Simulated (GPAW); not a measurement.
Set up this calculation in GPAW 26.7.0, as an ASE script.

| Item | Value |
| --- | --- |
| Task | single point |
| Functional | PBE |
| Potentials or basis | GPAW PAW data sets (gpaw-data 1.2.1) |
| Cutoff | 600 eV |
| Basis | pw |
| k mesh | 10 × 10 × 6 |
| Occupations | fermi-dirac, width 0.05 eV |
| Spin | no spin polarisation |
| Maxiter | 150 |

Crystal: TaP.

```
Ta P
1.0
     2.91870    0.00000    0.00000
    -1.45935    2.52767    0.00000
     0.00000    0.00000    4.95067
Ta P
1 1
Cartesian
  0.0000 0.0000 2.4753
  0.0000 0.0000 0.0000
```

The cell was built by a generator and needn't be a form met in nature.

These files were run (other wordings do the same):

run.py

```python
from ase import Atoms
from ase.dft.bandgap import bandgap
from ase.io import write
from ase.units import Bohr, GPa
from gpaw import GPAW, PW
from gpaw.elf import elf_from_dft_calculation

atoms = Atoms(['Ta', 'P'],
              cell=[[2.9187007162, 0.0, 0.0],
                    [-1.4593503581, 2.5276689663, 0.0],
                    [0.0, 0.0, 4.95067]],
              scaled_positions=[[0.0, 0.0, 0.5],
                                [0.0, 0.0, 0.0]],
              pbc=True)

calc = GPAW(mode=PW(600),
            xc='PBE',
            kpts={'size': (10, 10, 6), 'gamma': True},
            occupations={'name': 'fermi-dirac', 'width': 0.05},
            nbands=19,
            convergence={'density': 1e-05, 'energy': 1e-05},
            maxiter=150,
            txt='gpaw.txt')
atoms.calc = calc
energy = atoms.get_potential_energy()
forces = atoms.get_forces()
stress = atoms.get_stress()
calc.write('gs.gpw')
write('result.traj', atoms)
print(f'Energy: {energy:.6f} eV')
print('Forces (eV/A):')
print(forces.round(4))
print('Stress (GPa):', (stress / GPa).round(3))
print('Fermi level:', round(calc.get_fermi_level(), 4), 'eV')
print(f'Gap: {bandgap(calc)[0]:.4f} eV, direct: {bandgap(calc, direct=True)[0]:.4f} eV')

# fields on the real-space grid
write('density.cube', atoms, data=calc.get_pseudo_density() * Bohr**3)
write('potential.cube', atoms, data=calc.get_electrostatic_potential())
write('elf.cube', atoms, data=elf_from_dft_calculation(calc).data)
```

Potentials or basis: GPAW PAW data sets (gpaw-data 1.2.1), pw.

Launch:

```console
$ OMP_NUM_THREADS=1 python run.py
```

Results of the run:

```json
{
 "Pressure": "0.1 GPa",
 "Band gap on the k mesh": "none (metal or under the smearing width)"
}
```

Wall time 28 s on 1 thread of Arm Neoverse V1, with other jobs on the host, peak memory 0.17 GiB.
